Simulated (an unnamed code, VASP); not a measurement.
# Cross-check of Si5HC5F between VASP and the unnamed code, part 2 of 2

Aim: how closely do two programs agree when they are given the same cell, functional and k mesh? Of the first pair: The structure shown is the start of the unnamed-code relaxation below; VASP solves that cell, so the two are compared at the walk's first step.

VASP 6.6.1 and the unnamed code.

So far. Step 3 (VASP: single point, PBE, start cell, pair 1): The run ends at a pressure of -1.43 GPa, with forces up to 3.4 eV/Å.

### 6. VASP: single point, PBE, relaxed atoms in a fixed cell, pair 2

Level of this step: PBE; plane waves and PAW (C, Si, H, F) (VASP).

The same cell, functional, mesh and smearing now go to VASP, with its own data sets.

INCAR

```
SYSTEM = Si5HC5F
PREC = Accurate
ENCUT = 520
EDIFF = 1E-06
NELM = 120
ISMEAR = 0
SIGMA = 0.03
LREAL = .FALSE.
ALGO = Normal
GGA = PE
NBANDS = 36
LORBIT = 11
LWAVE = .FALSE.
LCHARG = .FALSE.
ISIF = 2
LDIPOL = .TRUE.
IDIPOL = 3
DIPOL = 0.5 0.5 0.275
LVHAR = .TRUE.
LASPH = .TRUE.
GGA_COMPAT = .FALSE.
EFERMI = MIDGAP
NELMDL = -8
KPAR = 4
```

POSCAR

```
Si5HC5F
1.0
    3.0968442775      0.0000000000      0.0000000000
   -1.5484221388      2.6819458159      0.0000000000
    0.0000000000      0.0000000000     50.9852293342
C Si H F
5 5 1 1
Direct
    0.0000000000      0.0000000000      0.1690469256
    0.3333333333      0.6666666667      0.2185770621
    0.6666666667      0.3333333333      0.2681685696
    0.0000000000      0.0000000000      0.3177584223
    0.3333333333      0.6666666667      0.3674852686
    0.3333333333      0.6666666667      0.1814453807
    0.6666666667      0.3333333333      0.2309784797
    0.0000000000      0.0000000000      0.2805659897
    0.3333333333      0.6666666667      0.3301689425
    0.6666666667      0.3333333333      0.3793398410
    0.0000000000      0.0000000000      0.1474244420
    0.6666666667      0.3333333333      0.4106808470
```

KPOINTS

```
Automatic mesh
0
Gamma
10 10 1
0 0 0
```

PAW data sets: C, Si, H and F (PBE family, release 64).

Launch:

```
mpirun -np 4 vasp_std
```

What it wrote:

```text
[banner, memory and clock lines left out]
running    4 mpi-ranks, on    1 nodes
[...]
LDA part: xc-table for (Slater+PW92), standard interpolation
|                                                                             |
|           W    W    AA    RRRRR   N    N  II  N    N   GGGG   !!!           |
|           W    W   A  A   R    R  NN   N  II  NN   N  G    G  !!!           |
|           W    W  A    A  R    R  N N  N  II  N N  N  G       !!!           |
|           W WW W  AAAAAA  RRRRR   N  N N  II  N  N N  G  GGG   !            |
|           WW  WW  A    A  R   R   N   NN  II  N   NN  G    G                |
|           W    W  A    A  R    R  N    N  II  N    N   GGGG   !!!           |
|                                                                             |
|     One of the lattice vectors is very long (>50 A), but AMIN is rather     |
|     large. This can spoil convergence since charge sloshing might occur     |
|     along the long lattice vector. If problems with convergence are         |
|     observed, try to decrease AMIN to a smaller value (e.g. 0.01).          |
|     Note: This warning only applies if the self-consistency cycle is        |
|     used.                                                                   |
|                                                                             |

 POSCAR, INCAR and KPOINTS ok, starting setup
[...]
entering main loop
       N       E                     dE             d eps       ncg     rms          rms(c)
DAV:   1     0.376654443239E+03    0.37665E+03   -0.18064E+04  1024   0.103E+03
DAV:   2    -0.365412952441E+02   -0.41320E+03   -0.38962E+03  1496   0.240E+02
DAV:   3    -0.921309151254E+02   -0.55590E+02   -0.54945E+02  1260   0.902E+01
DAV:   4    -0.944829572802E+02   -0.23520E+01   -0.23439E+01  1332   0.222E+01
[...]
DAV:  27    -0.843934382000E+02   -0.31078E-05   -0.57117E-08   844   0.892E-04    0.421E-04
DAV:  28    -0.843934402414E+02   -0.20414E-05   -0.57937E-08   804   0.121E-03    0.191E-04
DAV:  29    -0.843934407489E+02   -0.50750E-06   -0.10006E-08   880   0.505E-04
   1 F= -.84393441E+02 E0= -.84393441E+02  d E =0.000000E+00
```

OUTCAR, selected parts (step 6):

```text
  Total        0.3734363      0.3734363     -0.1210199     -0.0000000     -0.0000000      0.0000000
  in kB        1.4129064      1.4129064     -0.4578821     -0.0000000     -0.0000000      0.0000000
  external PRESSURE =       0.7893102 kB  Pullay stress =       0.0000000 kB

 POSITION                                       TOTAL-FORCE (eV/Angst)
 -----------------------------------------------------------------------------------
      0.00000      0.00000      8.61890         0.000000      0.000000      0.710135
     -0.00000      1.78796     11.14420        -0.000000     -0.000000     -0.002825
      1.54842      0.89398     13.67264        -0.000000      0.000000      0.000012
      0.00000      0.00000     16.20099         0.000000      0.000000     -0.000154
     -0.00000      1.78796     18.73632         0.000000      0.000000     -0.002379
     -0.00000      1.78796      9.25103         0.000000      0.000000     -0.660330
      1.54842      0.89398     11.77649         0.000000     -0.000000     -0.000229
      0.00000      0.00000     14.30472         0.000000      0.000000     -0.000270
     -0.00000      1.78796     16.83374         0.000000      0.000000     -0.003670
      1.54842      0.89398     19.34073        -0.000000      0.000000     -0.193174
      0.00000      0.00000      7.51647         0.000000      0.000000     -0.048147
      1.54842      0.89398     20.93866        -0.000000      0.000000      0.201030
 -----------------------------------------------------------------------------------
    total drift:                               -0.000000      0.000000      0.001939

  FREE ENERGIE OF THE ION-ELECTRON SYSTEM (eV)
  ---------------------------------------------------
  free  energy   TOTEN  =       -84.3934407489 eV

  energy  without entropy=      -84.3934407489  energy(sigma->0) =      -84.39344075

[... 1 part as in an earlier step ...]

[... 2 further parts left out ...]
[key lines of the parts left out:]
E-fermi :  -1.6317
```

The run ends at a pressure of 0.08 GPa, with forces up to 0.71 eV/Å.

### 7. Side by side

Compared:

```csv
quantity,unnamed code,VASP,difference
gap on the k mesh (eV),1.751,1.750,+0.001
```

Forces on 7 of the 12 atoms, those with the largest forces and the largest differences (eV/Å; atoms numbered as in POSCAR):

```csv
atom,"unnamed code x, y, z","VASP x, y, z"
C1,"0.000, 0.000, 0.687","0.000, 0.000, 0.710"
C2,"0.000, 0.000, 0.000","0.000, 0.000, -0.003"
Si6,"0.000, 0.000, -0.665","0.000, 0.000, -0.660"
Si9,"0.000, 0.000, 0.000","0.000, 0.000, -0.004"
Si10,"0.000, 0.000, 0.001","0.000, 0.000, -0.193"
H11,"0.000, 0.000, -0.022","0.000, 0.000, -0.048"
F12,"0.000, 0.000, 0.000","0.000, 0.000, 0.201"
```

The forces differ by 47 meV/Å r.m.s., which is 27.8 % of the r.m.s. force of 0.168 eV/Å (both taken over all components). A gap on the mesh is an upper bound, since the band edges may lie between its points. Where the cell holds vacuum, a pressure given here is an average over it and none of the material.

### 8. Outcome

| Item | Value |
| --- | --- |
| r.m.s. force difference (single point, PBE, start cell, pair 1) | 3.7 % of the r.m.s. force |
| r.m.s. force difference (single point, PBE, relaxed atoms in a fixed cell, pair 2) | 47 meV/Å |

In words: The r.m.s. force difference is 47 meV/Å (single point, PBE, relaxed atoms in a fixed cell, pair 2), beyond the 12 meV/Å picked in this series as the mark of a large difference. What causes the difference of the single point, PBE, start cell, pair 1 pair stays open here. What causes the difference of the single point, PBE, relaxed atoms in a fixed cell, pair 2 pair stays open here. Such differences can come from data sets, numerical settings and the points named under the comparisons, not from the functional's error against experiment.

[Lines on the potential files, build, host, timing and source positions are cut from VASP's logs without a mark.]

[Logs are printed without paths, hosts, clocks, repeated set-up lines and the standing remarks that a program may print on its own settings, such as how far it seeks lower states.]

[Hosts, paths, dates, database ids (printed as entryN), source tags and the programs' standing remarks are cut or masked in the printed files.]

[VASP runs that did not converge can be left out without a line of their own.]
